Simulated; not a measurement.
## Σ5 (210) boundary in fcc Al with Cu (substitutional): structure and resistance

How much does the Σ5 (210) boundary in fcc Al with Cu (substitutional) reflect electrons?

Main program and level: unnamed code; plane-wave DFT, PBE, PAW files; relaxation of a bicrystal slab with its lowest layers held; PAW set soft_1, in the first sound run; inputs show where later runs differ.

## Step 1: The starting structure

The cell holds 21 atoms: 20 Al and 1 Cu. Cell: a = 4.958 Å, b = 4.048 Å, c = 30.008 Å, α = 90.0°, β = 90.0°, γ = 65.9°. It derives from Al. built on the (2 1 0) plane; 2 overlapping atoms removed and the grains opened by 0 Å. Vacuum lies along c.

## Step 2: Relaxing the bicrystal

The boundary is built by mirroring the lower grain in the boundary plane and removing any atoms that overlap; then the Cu is put in at the boundary. A thin bicrystal slab is relaxed first, with the lowest layers held and the upper grain free to shift and open.

input.yaml

```yaml
crystal:
  lattice:
    - [4.957730497, 0.0, 0.0]
    - [1.6525768323, 3.6952741352, 0.0]
    - [0.0, 0.0, 30.0082257911]
  atoms:
    - { symbol: Al, position: [0.6, 0.7000000001, 0.1666209804] }
    - { symbol: Al, position: [0.2, 0.4000000001, 0.1967844967] }
    - { symbol: Al, position: [0.8, 0.1000000001, 0.226948013] }
    - { symbol: Al, position: [0.4, 0.8000000001, 0.2571115294] }
    - { symbol: Al, position: [1.0, 0.5000000001, 0.2872750457] }
    - { symbol: Al, position: [0.6, 0.2, 0.3174385621] }
    - { symbol: Al, position: [0.2, 0.9, 0.3476020784] }
    - { symbol: Al, position: [0.8, 0.6, 0.3777655948] }
    - { symbol: Al, position: [0.4, 0.3, 0.4079291111] }
    - { symbol: Cu, position: [0.0, 0.0, 0.4380926274] }
    - { symbol: Al, position: [0.8, 0.6, 0.4984196601] }
    - { symbol: Al, position: [0.2, 0.9, 0.5285831765] }
    - { symbol: Al, position: [0.6, 0.2, 0.5587466928] }
    - { symbol: Al, position: [1.0, 0.5000000001, 0.5889102092] }
    - { symbol: Al, position: [0.4, 0.8000000001, 0.6190737255] }
    - { symbol: Al, position: [0.8, 0.1000000001, 0.6492372419] }
    - { symbol: Al, position: [0.2, 0.4000000001, 0.6794007582] }
    - { symbol: Al, position: [0.6, 0.7000000001, 0.7095642745] }
    - { symbol: Al, position: [1.0, 1.0e-10, 0.7397277909] }
    - { symbol: Al, position: [0.4, 0.3000000001, 0.7698913072] }
    - { symbol: Al, position: [0.8, 0.6000000001, 0.8000548236] }
kpoints:
  mp_grid: { grid: [6, 6, 1] }
hamiltonian:
  xc: pbe
  pseudopotentials: { kind: paw, paw: { folder: soft_1 } }
scf:
  occupations: { method: fermi_dirac, width: 0.1 }
relax:
  f_tol: 0.03
  max_steps: 80
  constraints: [{ sites: [0, 1, 2, 3] }]
```

On the command line:

```
> dft run input.yaml --threads 4 --pin off --max-ram 15360MiB --backend cpu --events-out ev --progress --plain --runs-dir out
```

Numbers of over 12 decimals in the logs are rounded to 6 here.

The log of the run:

```text
Engine: dft, aarch64-unknown-linux-gnu
Pseudopotentials: kind: paw
Pseudopotential: Al, paw, valence charge 3, recommended cutoff 420 eV (normal), soft_1/Al.paw
Pseudopotential: Cu, paw, valence charge 19, recommended cutoff 420 eV (normal), soft_1/Cu.paw
Functional definition: PBE
  parameter kappa = 0.804
  parameter beta = 0.066725
  exchange = pbe_x(kappa = kappa, mu = beta*pi^2/3)
  correlation = pbe_c(beta = beta)
Crystal: 21 atoms, lattice volume = 549.756 Å³
Basis set: ecut = 420 eV, 10749 PW (Γ), exchange–correlation on 72×60×432 points (8 copies of the dense FFT grid, shifted against one another)
Bands: 61, of which v1, the nominal top of the filled ones, is band 40 counted from 1 (39 counted from 0)
Symmetry: 2 space group operations
Space group: Cm (ITA 8), of the structure as read, at distance tolerance 8.2e-5 Å
k-points: 13 of 36 (time reversal used)
Non-local potential: Al, projectors of the file, l = 0: 2, l = 1: 2, l = 2: 1
Non-local potential: Cu, projectors of the file, l = 0: 3, l = 1: 2, l = 2: 3, l = 3: 1
PAW form: soft (Blöchl's): semilocal exchange-correlation on the pseudo side does not see the compensation charge
PAW one-centre angular grid: Al, 110 points (default); XC on 64 Gauss nodes
PAW one-centre angular grid: Cu, 590 points (default); XC on 64 Gauss nodes
Initial density: superposition of atomic densities (neutral atoms: chi_scale 0, normalization atom)
Initial wavefunctions: pseudopotential atomic-orbital guess
Functional: x = pbe(κ = 0.804, μ = 0.219515), c = pbe(β = 0.066725)
SCF iter   1: F=—  HF=-17377.819889 eV  |F-HF|=—  |Δ(HF+E_count)|=         —  Δρ=1.70e-1  dr2=2.20e2  ethr=3.10e-3  ⟨swp⟩=8.8  Hψ=4441  notcnv=0  defer=8
preconditioner: auto → LDOS  [metal: Δε(μ)=0.029 eV  Ē_g=5.985 eV  σ=0.100 eV  W_gap=0.07  n_scr=80 (ndim 8)  ℏωp=13.3 eV  f_vac=0.238  D(μ)=15.66/eV (n_scr^D=114)  β→1.0]
SCF iter   2: F=—  HF=-17371.656024 eV  |F-HF|=—  |Δ(HF+E_count)|=    6.16e0  Δρ=3.52e-2  dr2=3.43e1  ethr=3.10e-3  ⟨swp⟩=6.5  Hψ=2304  notcnv=0  defer=28
SCF iter   3: F=—  HF=-17375.142003 eV  |F-HF|=—  |Δ(HF+E_count)|=    3.49e0  Δρ=1.26e-1  dr2=7.84e1  ethr=3.10e-3  ⟨swp⟩=4.8  Hψ=2154  notcnv=0  defer=32  recentre
SCF iter   4: F=—  HF=-17371.923238 eV  |F-HF|=—  |Δ(HF+E_count)|=    3.22e0  Δρ=2.31e-2  dr2=8.17e0  ethr=3.10e-3  ⟨swp⟩=3.5  Hψ=1972  notcnv=0  defer=26
SCF iter   5: F=—  HF=-17372.107372 eV  |F-HF|=—  |Δ(HF+E_count)|=   1.84e-1  Δρ=1.44e-2  dr2=1.45e0  ethr=3.10e-3  ⟨swp⟩=2.4  Hψ=1080  notcnv=0  defer=28
SCF iter   6: F=—  HF=-17372.042722 eV  |F-HF|=—  |Δ(HF+E_count)|=   6.46e-2  Δρ=7.45e-3  dr2=3.99e-1  ethr=1.83e-3  ⟨swp⟩=1.7  Hψ=818  notcnv=0  defer=28
SCF iter   7: F=—  HF=-17372.022624 eV  |F-HF|=—  |Δ(HF+E_count)|=   2.01e-2  Δρ=3.48e-3  dr2=8.72e-2  ethr=5.06e-4  ⟨swp⟩=1.2  Hψ=891  notcnv=0  defer=28
SCF iter   8: F=—  HF=-17372.017210 eV  |F-HF|=—  |Δ(HF+E_count)|=   5.41e-3  Δρ=1.22e-3  dr2=1.17e-2  ethr=1.10e-4  ⟨swp⟩=1.2  Hψ=832  notcnv=0  defer=28
SCF iter   9: F=—  HF=-17372.016340 eV  |F-HF|=—  |Δ(HF+E_count)|=   8.69e-4  Δρ=4.12e-4  dr2=1.35e-3  ethr=1.48e-5  ⟨swp⟩=1.9  Hψ=1115  notcnv=0  defer=28
SCF iter  10: F=—  HF=-17372.016256 eV  |F-HF|=—  |Δ(HF+E_count)|=   8.50e-5  Δρ=1.48e-4  dr2=1.51e-4  ethr=1.70e-6  ⟨swp⟩=1.5  Hψ=877  notcnv=0  defer=28
SCF iter  11: F=-17372.016250 eV  HF=-17372.016256 eV  |F-HF|=6.16e-6  |Δ(HF+E_count)|=   1.42e-7  Δρ=3.60e-5  dr2=5.54e-6  ethr=2.85e-8  ⟨swp⟩=3.9  Hψ=2977  notcnv=0
SCF 1 converged in 11 iterations: F = -17372.016250 eV  dr2 = 5.54e-6
  greatest PAW one-centre occupation: 1.000 electrons in one spin orbital (limit 2), on the Cu atom at site 9 (counted from 0), in its partial waves of l = 0
relax step   1: F+E_penalty+E_count = -17372.01624950 eV  Δ(F+E_penalty+E_count) = +0.000e0 eV  max|allowed force component| = 7.048e-1 eV/Å  Δτ_max = 0.0000 Å  (11 SCF iters, dr2 threshold 2.25e-5 eV, accepted)
Initial density: handed on by an earlier stage of this run
Initial wavefunctions: those handed on with the density
iter 1 solved again at ethr=5.30e-4 eV; its pass at ethr=3.10e-3 eV (dr2=4.18e-1 eV) is discarded
SCF iter   1: F=—  HF=-17372.500923 eV  |F-HF|=—  |Δ(HF+E_count)|=         —  Δρ=4.65e-3  dr2=4.34e-1  ethr=5.30e-4  ⟨swp⟩=1.8  Hψ=3413  notcnv=0  defer=24
preconditioner: auto → LDOS  [metal: Δε(μ)=0.024 eV  Ē_g=6.168 eV  σ=0.100 eV  W_gap=0.06  n_scr=80 (ndim 8)  ℏωp=13.3 eV  f_vac=0.250  D(μ)=9.08/eV (n_scr^D=46)  β→1.0]
SCF iter   2: F=—  HF=-17372.505346 eV  |F-HF|=—  |Δ(HF+E_count)|=   4.42e-3  Δρ=9.46e-3  dr2=3.00e-1  ethr=5.30e-4  ⟨swp⟩=2.2  Hψ=1527  notcnv=0  defer=24
SCF iter   3: F=—  HF=-17372.449515 eV  |F-HF|=—  |Δ(HF+E_count)|=   5.58e-2  Δρ=2.46e-3  dr2=2.46e-2  ethr=3.80e-4  ⟨swp⟩=2.0  Hψ=1597  notcnv=0  defer=25
SCF iter   4: F=—  HF=-17372.446096 eV  |F-HF|=—  |Δ(HF+E_count)|=   3.42e-3  Δρ=3.14e-4  dr2=1.54e-3  ethr=3.11e-5  ⟨swp⟩=2.8  Hψ=1067  notcnv=0  defer=25
SCF iter   5: F=—  HF=-17372.445966 eV  |F-HF|=—  |Δ(HF+E_count)|=   1.30e-4  Δρ=1.16e-4  dr2=1.55e-4  ethr=1.94e-6  ⟨swp⟩=2.0  Hψ=1051  notcnv=0  defer=25
SCF iter   6: F=—  HF=-17372.445968 eV  |F-HF|=—  |Δ(HF+E_count)|=   2.13e-6  Δρ=8.51e-5  dr2=3.63e-5  ethr=1.96e-7  ⟨swp⟩=2.5  Hψ=1300  notcnv=0  defer=25
SCF iter   7: F=-17372.445958 eV  HF=-17372.445965 eV  |F-HF|=7.09e-6  |Δ(HF+E_count)|=   3.10e-6  Δρ=3.83e-5  dr2=5.95e-6  ethr=3.93e-8  ⟨swp⟩=4.0  Hψ=2154  notcnv=0
SCF 2 converged in 7 iterations: F = -17372.445958 eV  dr2 = 5.95e-6
relax step   2: F+E_penalty+E_count = -17372.44595777 eV  Δ(F+E_penalty+E_count) = -4.297e-1 eV  max|allowed force component| = 4.148e-1 eV/Å  Δτ_max = 0.1904 Å  (7 SCF iters, dr2 threshold 3.10e-5 eV, accepted)
iter 1 solved again at ethr=6.90e-4 eV; its pass at ethr=3.10e-3 eV (dr2=5.45e-1 eV) is discarded
SCF iter   1: F=—  HF=-17372.767269 eV  |F-HF|=—  |Δ(HF+E_count)|=         —  Δρ=4.75e-3  dr2=6.37e-1  ethr=6.90e-4  ⟨swp⟩=1.2  Hψ=3338  notcnv=0  defer=33
eigensolver tolerance schedule calibrated: the retry pair's looser diagonalisation under-reported the residual by θ = 0.14 (0.22/decade); ethr = c·dr2/N_el runs at the constant in force after the calibration composes with the one it found (an armed cap, an earlier calibration), c = 2.1e-2
preconditioner: auto → LDOS  [metal: Δε(μ)=0.008 eV  Ē_g=6.223 eV  σ=0.100 eV  W_gap=0.02  n_scr=80 (ndim 8)  ℏωp=13.3 eV  f_vac=0.253  D(μ)=8.73/eV (n_scr^D=34)  β→1.0]
SCF iter   2: F=—  HF=-17372.761069 eV  |F-HF|=—  |Δ(HF+E_count)|=   6.20e-3  Δρ=8.65e-3  dr2=2.59e-1  ethr=1.67e-4  ⟨swp⟩=3.0  Hψ=1563  notcnv=0  defer=33
SCF iter   3: F=—  HF=-17372.719539 eV  |F-HF|=—  |Δ(HF+E_count)|=   4.15e-2  Δρ=4.34e-3  dr2=6.55e-2  ethr=6.79e-5  ⟨swp⟩=2.7  Hψ=1669  notcnv=0  defer=27
SCF iter   4: F=—  HF=-17372.709434 eV  |F-HF|=—  |Δ(HF+E_count)|=   1.01e-2  Δρ=7.86e-4  dr2=4.38e-3  ethr=1.72e-5  ⟨swp⟩=2.8  Hψ=1321  notcnv=0  defer=27
SCF iter   5: F=—  HF=-17372.709021 eV  |F-HF|=—  |Δ(HF+E_count)|=   4.13e-4  Δρ=8.97e-5  dr2=1.75e-4  ethr=1.15e-6  ⟨swp⟩=2.6  Hψ=1277  notcnv=0  defer=27
SCF iter   6: F=—  HF=-17372.709014 eV  |F-HF|=—  |Δ(HF+E_count)|=   7.11e-6  Δρ=4.98e-5  dr2=1.58e-5  ethr=4.60e-8  ⟨swp⟩=2.8  Hψ=1382  notcnv=0  defer=27
SCF iter   7: F=-17372.709012 eV  HF=-17372.709013 eV  |F-HF|=4.63e-7  |Δ(HF+E_count)|=   1.41e-6  Δρ=8.32e-6  dr2=4.60e-7  ethr=2.82e-9  ⟨swp⟩=4.1  Hψ=2281  notcnv=0
SCF 3 converged in 7 iterations: F = -17372.709012 eV  dr2 = 4.60e-7
  greatest PAW one-centre occupation: 0.999 electrons in one spin orbital (limit 2), on the Cu atom at site 9 (counted from 0), in its partial waves of l = 0
relax step   3: F+E_penalty+E_count = -17372.70901221 eV  Δ(F+E_penalty+E_count) = -2.631e-1 eV  max|allowed force component| = 2.631e-1 eV/Å  Δτ_max = 0.1945 Å  (7 SCF iters, dr2 threshold 1.08e-5 eV, accepted)
[...]
relax step   4: F+E_penalty+E_count = -17372.88348407 eV  Δ(F+E_penalty+E_count) = -1.745e-1 eV  max|allowed force component| = 1.893e-1 eV/Å  Δτ_max = 0.1917 Å  (7 SCF iters, dr2 threshold 2.40e-5 eV, accepted)
[...]
relax step   5: F+E_penalty+E_count = -17373.00740908 eV  Δ(F+E_penalty+E_count) = -1.239e-1 eV  max|allowed force component| = 6.921e-2 eV/Å  Δτ_max = 0.1914 Å  (7 SCF iters, dr2 threshold 1.44e-5 eV, accepted)
[...]
relax step   6: F+E_penalty+E_count = -17373.07257502 eV  Δ(F+E_penalty+E_count) = -6.517e-2 eV  max|allowed force component| = 3.951e-2 eV/Å  Δτ_max = 0.1927 Å  (8 SCF iters, accepted)
[...]
relax step   7: F+E_penalty+E_count = -17373.11503428 eV  Δ(F+E_penalty+E_count) = -4.246e-2 eV  max|allowed force component| = 2.832e-2 eV/Å  Δτ_max = 0.1958 Å  (10 SCF iters, accepted)
[...]
relax step   8: F+E_penalty+E_count = -17373.12271945 eV  Δ(F+E_penalty+E_count) = -7.685e-3 eV  max|allowed force component| = 4.185e-2 eV/Å  Δτ_max = 0.1521 Å  (8 SCF iters, accepted)
[...]
relax step   9: F+E_penalty+E_count = -17373.12307832 eV  Δ(F+E_penalty+E_count) = -3.589e-4 eV  max|allowed force component| = 3.285e-2 eV/Å  Δτ_max = 0.0192 Å  (7 SCF iters, accepted)
SCF iter   1: F=—  HF=-17373.124088 eV  |F-HF|=—  |Δ(HF+E_count)|=         —  Δρ=3.83e-4  dr2=4.71e-3  ethr=5.19e-5  ⟨swp⟩=2.1  Hψ=1692  notcnv=0  defer=29
preconditioner: auto → LDOS  [metal: Δε(μ)=0.067 eV  Ē_g=6.430 eV  σ=0.100 eV  W_gap=0.17  n_scr=80 (ndim 8)  ℏωp=13.3 eV  f_vac=0.281  D(μ)=9.27/eV (n_scr^D=50)  β→1.0]
SCF iter   2: F=—  HF=-17373.123757 eV  |F-HF|=—  |Δ(HF+E_count)|=   3.31e-4  Δρ=1.88e-4  dr2=4.30e-4  ethr=5.96e-6  ⟨swp⟩=2.3  Hψ=1305  notcnv=0  defer=29
SCF iter   3: F=—  HF=-17373.123727 eV  |F-HF|=—  |Δ(HF+E_count)|=   3.08e-5  Δρ=2.12e-4  dr2=2.01e-4  ethr=5.45e-7  ⟨swp⟩=2.1  Hψ=1245  notcnv=0  defer=29
SCF iter   4: F=—  HF=-17373.123698 eV  |F-HF|=—  |Δ(HF+E_count)|=   2.83e-5  Δρ=1.30e-4  dr2=6.00e-5  ethr=2.54e-7  ⟨swp⟩=2.8  Hψ=1315  notcnv=0  defer=29
SCF iter   5: F=—  HF=-17373.123709 eV  |F-HF|=—  |Δ(HF+E_count)|=   1.04e-5  Δρ=2.62e-5  dr2=3.15e-6  ethr=7.59e-8  ⟨swp⟩=2.3  Hψ=1052  notcnv=0  defer=29
SCF iter   6: F=—  HF=-17373.123709 eV  |F-HF|=—  |Δ(HF+E_count)|=   2.92e-7  Δρ=5.49e-6  dr2=1.30e-7  ethr=3.99e-9  ⟨swp⟩=2.0  Hψ=1176  notcnv=0  defer=29
SCF iter   7: F=-17373.123709 eV  HF=-17373.123709 eV  |F-HF|=1.22e-9  |Δ(HF+E_count)|=   3.44e-9  Δρ=4.87e-7  dr2=1.62e-9  ethr=1.27e-10  ⟨swp⟩=4.4  Hψ=2365  notcnv=0
SCF 10 converged in 7 iterations: F = -17373.123709 eV  dr2 = 1.62e-9
relax step  10: F+E_penalty+E_count = -17373.12370853 eV  Δ(F+E_penalty+E_count) = -6.302e-4 eV  max|allowed force component| = 1.159e-2 eV/Å  Δτ_max = 0.0136 Å  (7 SCF iters, accepted)
SCF converged after 7 iterations
Free energy (F): -17373.123709 eV
Harris-Foulkes:  -17373.123709 eV  (|F-HF|=1.22e-9)
Internal energy: -17372.820806 eV  (E = F + TS)
E sigma→0 (E₀):  -17372.972257 eV
Entropy (-TS):   -0.302903 eV (-14.424 meV/atom)
Fermi energy:    3.550824 eV
--- Per-component energies (eV) ---
  E_band       = -668.343066
  E_kinetic    = 697.297460
  E_local      = -37329.344083  (includes V_loc(G=0)·N_el)
  E_nonlocal   = 1085.301428
  E_hartree    = 18172.481508
  E_xc         = -814.419287
  E_vxc        = -661.274167  (∫ρ·V_xc dr)
  E_paw        = -11199.273393  (= ΣΔE_a)
  E_vpaw       = -805.291904  (= ΣTr[D̂ρ^β])
  E_aug_tail   = 0.000964  (compensation charges beyond the density's cutoff)
  E_ewald      = 12015.134597
  E_smearing   = -0.302903  (= −TS)
  E_closure    = -0.000000  (closes the sum)
  Σ components = -17373.123709   (vs F -17373.123709, Δ=0.00e0)
--- Forces (eV/Å), atoms counted from 1 ---
  atom   1  Al    -0.05406413     0.02417821     0.28870890
  atom   2  Al    -0.05624297     0.02515262    -0.22712486
  atom   3  Al     0.05185103    -0.02318848    -0.03062898
  atom   4  Al     0.05447263    -0.02436090    -0.03807541
  atom   5  Al     0.00243517    -0.00108904     0.00082728
  atom   6  Al    -0.00246854     0.00110396     0.00059745
  atom   7  Al     0.00065314    -0.00029209    -0.00531263
  atom   8  Al    -0.00230794     0.00103214    -0.00300010
  atom   9  Al    -0.00058003     0.00025940     0.00752142
  atom  10  Cu    -0.00010018     0.00004480     0.00660616
  atom  11  Al     0.00369886    -0.00165418    -0.00026349
  atom  12  Al    -0.00410879     0.00183751    -0.00561689
  atom  13  Al     0.00338644    -0.00151446     0.00258829
  atom  14  Al     0.00183639    -0.00082126    -0.00509506
  atom  15  Al    -0.00094942     0.00042459     0.00074425
  atom  16  Al     0.00305047    -0.00136421     0.00334835
  atom  17  Al    -0.00194760     0.00087099     0.00100957
  atom  18  Al    -0.00083315     0.00037259    -0.00337984
  atom  19  Al    -0.00397278     0.00177668     0.00125427
  atom  20  Al     0.01159193    -0.00518407     0.00178461
  atom  21  Al    -0.00538795     0.00240957     0.00352652
  max |Σ_I F_I| component: 1.98e-5 eV/Å
--- Relaxed structure (10 steps of the walk, 10 accepted, 0 SCFs on fresh bases) ---
  F+E_penalty+E_count = -17373.12370853 eV   max|allowed force component| = 1.159e-2 eV/Å
  atoms:
    - { symbol: Al, position: [0.600000, 0.700000, 0.166621] }
    - { symbol: Al, position: [0.200000, 0.4, 0.1967844967] }
    - { symbol: Al, position: [0.800000, 0.100000, 0.226948] }
    - { symbol: Al, position: [0.400000, 0.800000, 0.2571115294] }
    - { symbol: Al, position: [1.012164, 0.493918, 0.288157] }
    - { symbol: Al, position: [0.615376, 0.192312, 0.318351] }
    - { symbol: Al, position: [0.239192, 0.880404, 0.349161] }
    - { symbol: Al, position: [0.821272, 0.589364, 0.376833] }
    - { symbol: Al, position: [0.408405, 0.295797, 0.425299] }
    - { symbol: Cu, position: [-0.00568336, 0.00284168, 0.423357] }
    - { symbol: Al, position: [0.823322, 0.588339, 0.469947] }
    - { symbol: Al, position: [0.239024, 0.880488, 0.497542] }
    - { symbol: Al, position: [0.620137, 0.189932, 0.528089] }
    - { symbol: Al, position: [1.022831, 0.488585, 0.558685] }
    - { symbol: Al, position: [0.421756, 0.789122, 0.588762] }
    - { symbol: Al, position: [0.822493, 0.088754, 0.618728] }
    - { symbol: Al, position: [0.218326, 0.390837, 0.649127] }
    - { symbol: Al, position: [0.609208, 0.695396, 0.678389] }
    - { symbol: Al, position: [1.012733, -0.0063666, 0.709149] }
    - { symbol: Al, position: [0.403351, 0.298324, 0.742845] }
    - { symbol: Al, position: [0.803359, 0.598321, 0.765194] }
```

Run time: 86 s. Hardware: 4 threads of Arm Neoverse V2, shared host; peak memory 1.2 GiB.

Step by step:

| step | energy less that of the first step (eV) | largest force component (eV/Å) |
| --- | --- | --- |
| 1 | 0.0000 | 0.7048 |
| 2 | -0.4297 | 0.4148 |
| 3 | -0.6928 | 0.2631 |
| 4 | -0.8672 | 0.1893 |
| 5 | -0.9912 | 0.0692 |
| 6 | -1.0563 | 0.0395 |
| 7 | -1.0988 | 0.0283 |
| 8 | -1.1065 | 0.0419 |
| 9 | -1.1068 | 0.0328 |
| 10 | -1.1075 | 0.0116 |

Forces are held to the 2 operations that the run works with; a distortion that breaks them can't arise in this run.

The atoms that moved most (Å):

| atom | dx | dy | dz | length |
| --- | --- | --- | --- | --- |
| Al21 | 0.014 | -0.006 | -1.046 | 1.046 |
| Al12 | 0.161 | -0.072 | -0.931 | 0.948 |
| Al18 | 0.038 | -0.017 | -0.936 | 0.936 |
| Al13 | 0.083 | -0.037 | -0.920 | 0.924 |
| Al16 | 0.093 | -0.042 | -0.916 | 0.921 |
| Al19 | 0.053 | -0.024 | -0.918 | 0.919 |
| Al15 | 0.090 | -0.040 | -0.910 | 0.915 |
| Al14 | 0.094 | -0.042 | -0.907 | 0.913 |

Final coordinates:

```cif
data_structure
_symmetry_space_group_name_H-M 'P 1'
_symmetry_Int_Tables_number 1
_cell_length_a 4.9577
_cell_length_b 4.0480
_cell_length_c 30.0082
_cell_angle_alpha 90.000
_cell_angle_beta 90.000
_cell_angle_gamma 65.905
_cell_volume 549.76
loop_
_atom_site_label
_atom_site_type_symbol
_atom_site_fract_x
_atom_site_fract_y
_atom_site_fract_z
_atom_site_occupancy
Al1 Al 0.60000 0.70000 0.16662 1
Al2 Al 0.20000 0.40000 0.19678 1
Al3 Al 0.80000 0.10000 0.22695 1
Al4 Al 0.40000 0.80000 0.25711 1
Al5 Al 0.01216 0.49392 0.28816 1
Al6 Al 0.61538 0.19231 0.31835 1
Al7 Al 0.23919 0.88040 0.34916 1
Al8 Al 0.82127 0.58936 0.37683 1
Al9 Al 0.40841 0.29580 0.42530 1
Cu10 Cu 0.99432 0.00284 0.42336 1
Al11 Al 0.82332 0.58834 0.46995 1
Al12 Al 0.23902 0.88049 0.49754 1
Al13 Al 0.62014 0.18993 0.52809 1
Al14 Al 0.02283 0.48858 0.55868 1
Al15 Al 0.42176 0.78912 0.58876 1
Al16 Al 0.82249 0.08875 0.61873 1
Al17 Al 0.21833 0.39084 0.64913 1
Al18 Al 0.60921 0.69540 0.67839 1
Al19 Al 0.01273 0.99363 0.70915 1
Al20 Al 0.40335 0.29832 0.74285 1
Al21 Al 0.80336 0.59832 0.76519 1
```

Numbers from this step:

* free energy: -17373.1237 eV
* energy at zero smearing: -17372.9723 eV
* Fermi energy: 3.551 eV

The largest force component on a free atom ends at 0.012 eV/Å, under the tolerance of 0.03, after 10 steps.

(Continued in part 2 of 2.)

[Logs are printed without paths, hosts, clocks, repeated set-up lines and the standing remarks that a program may print on its own settings, such as how far it seeks lower states.]

[Hosts, paths, dates, database ids (printed as entryN), source tags and the programs' standing remarks are cut or masked in the printed files.]
